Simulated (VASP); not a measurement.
# SrTiO3 (Pm-3m) in VASP: band structure with r2SCAN

Aim: the band structure of SrTiO3 with r2SCAN.

Everything below comes from runs of VASP 6.6.1. Logs are shortened: lines on timing, memory, paths and dates and some standing lists are left out, and cuts for length are marked.

## (1) The structure

Symmetry: Pm-3m, No. 221, cubic system. Conventional cell: a = 3.912 Å, b = 3.912 Å, c = 3.912 Å, α = 90.00°, β = 90.00°, γ = 90.00°. Around Sr (site symmetry m-3m) lie 12 O at 2.77 Å. Ti (site symmetry m-3m) is surrounded by 6 O at 1.96 Å. O (site symmetry 4/mmm) has 2 Ti at 1.96 Å as nearest neighbours.

The cell was built by a generator and needn't be a form met in nature.

## (2) Band structure, r2SCAN

Contents of INCAR:

```
PREC = Accurate
ENCUT = 520
EDIFF = 1E-7
ISMEAR = 0
SIGMA = 0.02
LREAL = F
LASPH = T
NELM = 60
ALGO = Normal
ISIF = 2
LWAVE = F
LCHARG = F
LMAXMIX = 4
METAGGA = R2SCAN
LMIXTAU = T
KPAR = 2
```

Contents of KPOINTS:

```
Automatic mesh
0
Gamma
  8 8 8
```

Contents of POSCAR:

```
SrTiO3                                  
1.0
    3.9122361654     -0.0000000000      0.0000000000
   -0.0000000000      3.9122361654     -0.0000000000
   -0.0000000000     -0.0000000000      3.9122361654
  Sr              Ti              O             
     1     1     3
Direct
     0.0000000000000000    0.0000000000000000    0.0000000000000000
     0.5000000000000000    0.5000000000000000    0.5000000000000000
     0.5000000000000000    0.5000000000000000    0.0000000000000000
     0.0000000000000000    0.5000000000000000    0.5000000000000000
     0.5000000000000000    0.0000000000000000    0.5000000000000000
```

Contents of KPOINTS_OPT:

```
path GXMGRX,MR
15
line-mode
reciprocal
 0.0000000000  0.0000000000  0.0000000000  G
 0.0000000000  0.5000000000  0.0000000000  X

 0.0000000000  0.5000000000  0.0000000000  X
 0.5000000000  0.5000000000  0.0000000000  M

 0.5000000000  0.5000000000  0.0000000000  M
 0.0000000000  0.0000000000  0.0000000000  G

 0.0000000000  0.0000000000  0.0000000000  G
 0.5000000000  0.5000000000  0.5000000000  R

 0.5000000000  0.5000000000  0.5000000000  R
 0.0000000000  0.5000000000  0.0000000000  X

 0.5000000000  0.5000000000  0.0000000000  M
 0.5000000000  0.5000000000  0.5000000000  R
```

Potentials or basis: VASP PAW PBE potentials, release 64 (Sr_sv, Ti_sv, O).

On the command line:

```sh
cat potpaw_PBE.64/Sr_sv/POTCAR potpaw_PBE.64/Ti_sv/POTCAR potpaw_PBE.64/O/POTCAR > POTCAR
mpirun -np 2 vasp_std > vasp.out
```

OUTCAR:

```text
PREC = Accurate
   ENCUT = 520
   EDIFF = 1E-7
   ISMEAR = 0
   LREAL = F
   LASPH = T
   NELM = 60
   ISIF = 2
   METAGGA = R2SCAN

 ion  position               nearest neighbor table
   1  0.000  0.000  0.000-   3 2.77   4 2.77   5 2.77   4 2.77   5 2.77   3 2.77   4 2.77   4 2.77
                             3 2.77   5 2.77   5 2.77   3 2.77   2 3.39   2 3.39   2 3.39   2 3.39
   2  0.500  0.500  0.500-   3 1.96   4 1.96   5 1.96   3 1.96   5 1.96   4 1.96   1 3.39   1 3.39
                             1 3.39   1 3.39   1 3.39   1 3.39   1 3.39   1 3.39
   3  0.500  0.500  0.000-   2 1.96   2 1.96   1 2.77   1 2.77   1 2.77   1 2.77
   4  0.000  0.500  0.500-   2 1.96   2 1.96   1 2.77   1 2.77   1 2.77   1 2.77
   5  0.500  0.000  0.500-   2 1.96   2 1.96   1 2.77   1 2.77   1 2.77   1 2.77

  LATTYP: Found a simple cubic cell.
 ALAT       =     3.9122361654

  Lattice vectors:

 A1 = (   3.9122361654,   0.0000000000,   0.0000000000)
 A2 = (   0.0000000000,   3.9122361654,   0.0000000000)
 A3 = (   0.0000000000,   0.0000000000,   3.9122361654)

Analysis of symmetry for initial positions (statically):
=====================================================================
 Subroutine PRICEL returns:
 Original cell was already a primitive cell.

 Routine SETGRP: Setting up the symmetry group for a
 simple cubic supercell.

 Subroutine GETGRP returns: Found 48 space group operations
 (whereof 48 operations were pure point group operations)
 out of a pool of 48 trial point group operations.

The static configuration has the point symmetry O_h .

Analysis of symmetry for dynamics (positions and initial velocities):
=====================================================================
 Subroutine PRICEL returns:
 Original cell was already a primitive cell.

 Routine SETGRP: Setting up the symmetry group for a
 simple cubic supercell.

 Subroutine GETGRP returns: Found 48 space group operations
 (whereof 48 operations were pure point group operations)
 out of a pool of 48 trial point group operations.

The dynamic configuration has the point symmetry O_h .

 Subroutine INISYM returns: Found 48 space group operations
 (whereof 48 operations are pure point group operations),
 and found     1 'primitive' translations

----------------------------------------------------------------------------------------

                                     Primitive cell

  volume of cell :      59.8791

  direct lattice vectors                    reciprocal lattice vectors
     3.912236165  0.000000000  0.000000000     0.255608291  0.000000000  0.000000000
     0.000000000  3.912236165  0.000000000     0.000000000  0.255608291  0.000000000
     0.000000000  0.000000000  3.912236165     0.000000000  0.000000000  0.255608291

  length of vectors
     3.912236165  3.912236165  3.912236165     0.255608291  0.255608291  0.255608291

  position of ions in fractional coordinates (direct lattice)
     0.000000000  0.000000000  0.000000000
     0.500000000  0.500000000  0.500000000
     0.500000000  0.500000000  0.000000000
     0.000000000  0.500000000  0.500000000
     0.500000000  0.000000000  0.500000000

  ion indices of the primitive-cell ions
   primitive index   ion index
                 1           1
                 2           2
                 3           3
                 4           4
                 5           5

----------------------------------------------------------------------------------------

 KPOINTS: Automatic mesh

Automatic generation of k-mesh.
 Grid dimensions read from file:
 generate k-points for:    8    8    8

 Generating k-lattice:

  Cartesian coordinates                     Fractional coordinates (reciprocal lattice)
     0.031951036  0.000000000  0.000000000     0.125000000  0.000000000  0.000000000
     0.000000000  0.031951036  0.000000000     0.000000000  0.125000000  0.000000000
     0.000000000  0.000000000  0.031951036     0.000000000  0.000000000  0.125000000

  Length of vectors
     0.031951036  0.031951036  0.031951036

  Shift w.r.t. Gamma in fractional coordinates (k-lattice)
     0.000000000  0.000000000  0.000000000

 Subroutine IBZKPT returns following result:
 ===========================================

 Found     35 irreducible k-points:

 Following reciprocal coordinates:
            Coordinates               Weight
  0.000000  0.000000  0.000000      1.000000
  0.125000  0.000000  0.000000      6.000000
  0.250000  0.000000  0.000000      6.000000
  0.375000  0.000000  0.000000      6.000000
  0.500000  0.000000  0.000000      3.000000
  0.125000  0.125000  0.000000     12.000000
[... 16 lines left out ...]
  0.375000  0.375000  0.125000     24.000000
  0.500000  0.375000  0.125000     24.000000
 [... further k-points ...]
   k-points           NKPTS =     35   k-points in BZ     NKDIM =     35   number of bands    NBANDS=     24
   number of dos      NEDOS =    301   number of ions     NIONS =      5
   total plane-waves  NPLWV =  27000
   dimension x,y,z NGX =    30 NGY =   30 NGZ =   30
   dimension x,y,z NGXF=    60 NGYF=   60 NGZF=   60
   ions per type =               1   1   3
   NGX,Y,Z   is equivalent  to a cutoff of  12.75, 12.75, 12.75 a.u.
   NGXF,Y,Z  is equivalent  to a cutoff of  25.50, 25.50, 25.50 a.u.
 SYSTEM =  unknown system
   PREC   = accura    normal or accurate (medium, high low for compatibility)
   ISTART =      0    job   : 0-new  1-cont  2-samecut
   ICHARG =      2    charge: 1-file 2-atom 10-const
   ISPIN  =      1    spin polarized calculation?
   LNONCOLLINEAR =      F non collinear calculations
   LSORBIT =      F    spin-orbit coupling
   LASPH  =      T    aspherical Exc in radial PAW
   ENCUT  =  520.0 eV  38.22 Ry    6.18 a.u.   7.27  7.27  7.27*2*pi/ulx,y,z
   NELM   =     60;   NELMIN=  2; NELMDL= -5     # of ELM steps
   EDIFF  = 0.1E-06   stopping-criterion for ELM
   LREAL  =      F    real-space projection
   EDIFFG = 0.1E-05   stopping-criterion for IOM
   NSW    =      0    number of steps for IOM
   IBRION =     -1    ionic relax: 0-MD 1-quasi-New 2-CG
   NFREE  =      0    steps in history (QN), initial steepest desc. (CG)
   ISIF   =      2    stress and relaxation
   ISYM   =      2    0-nonsym 1-usesym 2-fastsym
   POTIM  = 0.5000    time-step for ionic-motion
   TEBEG  =    0.0;   TEEND  =   0.0 temperature during run
   PSTRESS=    0.0 pullay stress
   NELECT =      40.0000    total number of electrons
   NUPDOWN=      -1.0000    fix difference up-down
   EMIN   =  10.00;   EMAX   =-10.00  energy-range for DOS
   EFERMI =   0.00;   METHOD = LEGACY
   ISMEAR =     0;   SIGMA  =   0.02  broadening in eV -4-tet -1-fermi 0-gaus
   EFERMI_NEDOS =   21; number of points for ismear=-14 and -15
   IALGO  =     38    algorithm
   IMIX   =      4    mixing-type and parameters
     AMIX     =   0.40;   BMIX     =  1.00
     AMIX_MAG =   1.60;   BMIX_MAG =  1.00
  volume/ion in A,a.u.               =      11.98        80.82
  Fermi-wavevector in a.u.,A,eV,Ry     =   1.431099  2.704386 27.865346  2.048045
  Thomas-Fermi vector in A             =   2.550873
   LORBIT       =      0    0 simple, 1 ext, 2 COOP (PROOUT), +10 PAW based schemes
   METAGGA = R2SCAN    functional components
   LHFCALC =     F    Hartree Fock is set to
   AEXX    =    0.0000 exact exchange contribution
   IVDW    =     0    specifies the selected vdW correction
   LEPSILON=     F    determine dielectric tensor
   LRPA    =     F    only Hartree local field effects (RPA)
 non-spin polarized calculation
 Gauss-broadening in eV      SIGMA  =   0.02
  energy-cutoff  :      520.00
  volume of cell :       59.88
 maximum number of plane-waves:      1640
 NGX is ok and might be reduce to    30
   NGX = 15   NGY = 15   NGZ = 15

 number of electron      40.0000001 magnetization

 Free energy of the ion-electron system (eV)
  ---------------------------------------------------
  ext. energy  EPLUGINS =         0.00000000
  ---------------------------------------------------
  free energy    TOTEN  =       -63.33078319 eV

  energy without entropy =      -63.33078319  energy(sigma->0) =      -63.33078319

 E-fermi :   3.9377     XC(G=0): -11.9028

 val. band max:        3.8034420752   @ k =   0.5000   0.5000   0.5000
 cond. band min:       6.0678568501   @ k =   0.0000   0.0000   0.0000
 fundamental gap:      2.2644147749
 Fermi energy:         3.9377257302

 k-point     1 :       0.0000    0.0000    0.0000
  band No.  band energies     occupation
      1     -54.8942      2.00000
      2     -30.0875      2.00000
      3     -30.0875      2.00000
      4     -30.0875      2.00000
      5     -30.0839      2.00000
      6     -14.5946      2.00000
[... 16 lines left out ...]
     23       6.0679      0.00000
     24       8.3606      0.00000

 k-point     2 :       0.1250    0.0000    0.0000
  band No.  band energies     occupation
      1     -54.8940      2.00000
      2     -30.1334      2.00000
      3     -30.0871      2.00000
      4     -30.0871      2.00000
      5     -30.0461      2.00000
      6     -14.5910      2.00000
[... 16 lines left out ...]
     23       6.4002      0.00000
     24       8.3638      0.00000

 k-point     3 :       0.2500    0.0000    0.0000
  band No.  band energies     occupation
      1     -54.8934      2.00000
      2     -30.1824      2.00000
      3     -30.0862      2.00000
      4     -30.0861      2.00000
      5     -30.0163      2.00000
      6     -14.6292      2.00000
[... 16 lines left out ...]
     23       7.0924      0.00000
     24       8.3693      0.00000
[... 514 lines left out ...]
 k-point    23 :       0.3750    0.3750    0.1250
  band No.  band energies     occupation
      1     -54.8912      2.00000
      2     -30.1721      2.00000
      3     -30.1514      2.00000
      4     -30.0947      2.00000
      5     -30.0241      2.00000
      6     -14.1481      2.00000
[... 16 lines left out ...]
     23       8.2012      0.00000
     24       9.8417      0.00000

 k-point    24 :       0.5000    0.3750    0.1250
  band No.  band energies     occupation
      1     -54.8910      2.00000
      2     -30.1743      2.00000
      3     -30.1511      2.00000
      4     -30.0939      2.00000
      5     -30.0309      2.00000
      6     -14.0662      2.00000
[... 16 lines left out ...]
     23       8.3478      0.00000
     24       9.8795      0.00000

 [... further k-points ...]

------------------------ aborting loop because EDIFF is reached ----------------------------------------

  FORCE on cell =-STRESS in cart. coord.  units (eV):
  Direction    XX          YY          ZZ          XY          YZ          ZX
  --------------------------------------------------------------------------------------
  -------------------------------------------------------------------------------------
  Total        0.0551872      0.0551872      0.0551872      0.0000000     -0.0000000      0.0000000
  in kB        1.4766363      1.4766363      1.4766363      0.0000000     -0.0000000      0.0000000
  external PRESSURE =       1.4766363 kB  Pullay stress =       0.0000000 kB

 VOLUME and BASIS-vectors are now :
 -----------------------------------------------------------------------------
  energy-cutoff  :      520.00
  volume of cell :       59.88
      direct lattice vectors                 reciprocal lattice vectors
     3.912236165  0.000000000  0.000000000     0.255608291  0.000000000  0.000000000
     0.000000000  3.912236165  0.000000000     0.000000000  0.255608291  0.000000000
     0.000000000  0.000000000  3.912236165     0.000000000  0.000000000  0.255608291

 POSITION                                       TOTAL-FORCE (eV/Angst)
 -----------------------------------------------------------------------------------
      0.00000      0.00000      0.00000         0.000000      0.000000      0.000000
      1.95612      1.95612      1.95612         0.000000      0.000000      0.000000
      1.95612      1.95612      0.00000         0.000000      0.000000      0.000000
      0.00000      1.95612      1.95612         0.000000      0.000000      0.000000
      1.95612      0.00000      1.95612         0.000000      0.000000      0.000000
 -----------------------------------------------------------------------------------
    total drift:                                0.000000      0.000000     -0.000000

  FREE ENERGIE OF THE ION-ELECTRON SYSTEM (eV)
  ---------------------------------------------------
  free  energy   TOTEN  =       -63.3307831864 eV

  energy  without entropy=      -63.3307831864  energy(sigma->0) =      -63.33078319
```

Run time: 2.9 min. Hardware: 2 MPI ranks of Intel Xeon Platinum 8488C (Sapphire Rapids), shared host; peak memory 0.21 GiB.

Results:

```
Free energy             : -63.3308 eV
Pressure                : 0.1 GPa
Band gap on the k mesh  : 2.26 eV, indirect (least direct gap 2.65 eV)
Band gap along the path : 2.26 eV, indirect (least direct gap 2.65 eV)
```

Levels at the corners of the path, in eV from the valence-band top:
| point | band 18 | band 19 | band 20 | band 21 | band 22 | band 23 |
| --- | --- | --- | --- | --- | --- | --- |
| Γ | -0.39 | -0.39 | -0.39 | 2.26 | 2.26 | 2.26 |
| X | -1.99 | -0.77 | -0.77 | 2.42 | 4.15 | 4.15 |
| X | -1.99 | -0.77 | -0.77 | 2.42 | 4.15 | 4.15 |
| M | -1.60 | -1.60 | -0.09 | 4.16 | 4.16 | 4.64 |
| M | -1.60 | -1.60 | -0.09 | 4.16 | 4.16 | 4.64 |
| Γ | -0.39 | -0.39 | -0.39 | 2.26 | 2.26 | 2.26 |
| Γ | -0.39 | -0.39 | -0.39 | 2.26 | 2.26 | 2.26 |
| R | 0.00 | 0.00 | 0.00 | 4.85 | 4.85 | 4.85 |
| R | 0.00 | 0.00 | 0.00 | 4.85 | 4.85 | 4.85 |
| X | -1.99 | -0.77 | -0.77 | 2.42 | 4.15 | 4.15 |
| M | -1.60 | -1.60 | -0.09 | 4.16 | 4.16 | 4.64 |
| R | 0.00 | 0.00 | 0.00 | 4.85 | 4.85 | 4.85 |

Caveat: the PAW data sets were made with another functional, which shifts forces and pressure a little.
